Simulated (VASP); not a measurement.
A run of VASP 6.6.1:

Contents of INCAR:

```
SYSTEM = Si3H3C
PREC     = Accurate       ! precision mode
ENCUT    = 520            ! plane-wave cutoff, eV
EDIFF    = 1E-7           ! SCF threshold, eV
ISMEAR   = -1             ! smearing method
SIGMA    = 0.05           ! smearing width, eV
LREAL    = .FALSE.        ! projectors in reciprocal space
LASPH    = .TRUE.         ! aspherical terms in the spheres
NELM     = 100            ! most SCF steps
ALGO     = Normal         ! electronic algorithm
ISIF     = 2              ! what is computed and relaxed
LWAVE    = .FALSE.        ! write WAVECAR
LCHARG   = .FALSE.        ! write CHGCAR
GGA      = RP             ! functional
IBRION   = 2              ! ionic algorithm
NSW      = 40             ! ionic steps
EDIFFG   = -0.02          ! ionic threshold
KPAR     = 4
```

Contents of KPOINTS:

```
regular mesh
0
G
  6 6 1
  0 0 0
```

File POSCAR:

```
Si3H3C
1.0
    3.8402969300      0.0000000000      0.0000000000
   -1.9201484600      3.3257947000      0.0000000000
    0.0000000000      0.0000000000     23.6350759500
Si C H
6 2 6
Direct
    0.0000000000      0.0000000000      0.3507498800
    0.6666666700      0.3333333300      0.3839165700
    0.6666666700      0.3333333300      0.4834166500
    0.3333333300      0.6666666700      0.5165833500
    0.3333333300      0.6666666700      0.6160834300
    0.0000000000      0.0000000000      0.6492501200
    0.0000000000      0.0000000000      0.7296391200
    0.0000000000      0.0000000000      0.2703608800
    0.3097004200      0.1548502100      0.7461400200
    0.8451497900      0.1548502100      0.7461400200
    0.8451497900      0.6902995800      0.7461400200
    0.1548502100      0.3097004200      0.2538599800
    0.6902995800      0.8451497900      0.2538599800
    0.1548502100      0.8451497900      0.2538599800
```

Potentials or basis: VASP PAW PBE potentials, release 64 (Si, C, H).

Command:

```bash
$ cat potpaw_PBE.64/Si/POTCAR potpaw_PBE.64/C/POTCAR potpaw_PBE.64/H/POTCAR > POTCAR
$ mpirun -np 4 vasp_std > vasp.out
```

Hardware: 4 MPI ranks on Intel(R) Xeon(R) 6975P-C (Granite Rapids) (shared host).

Problem. How long does it take, and how much memory?

Solution. Wall time 5.2 min on 4 MPI ranks on Intel(R) Xeon(R) 6975P-C (Granite Rapids) (shared host), peak memory 0.45 GiB a rank. Counts: scf iterations 212, k points 7, ion steps 14.
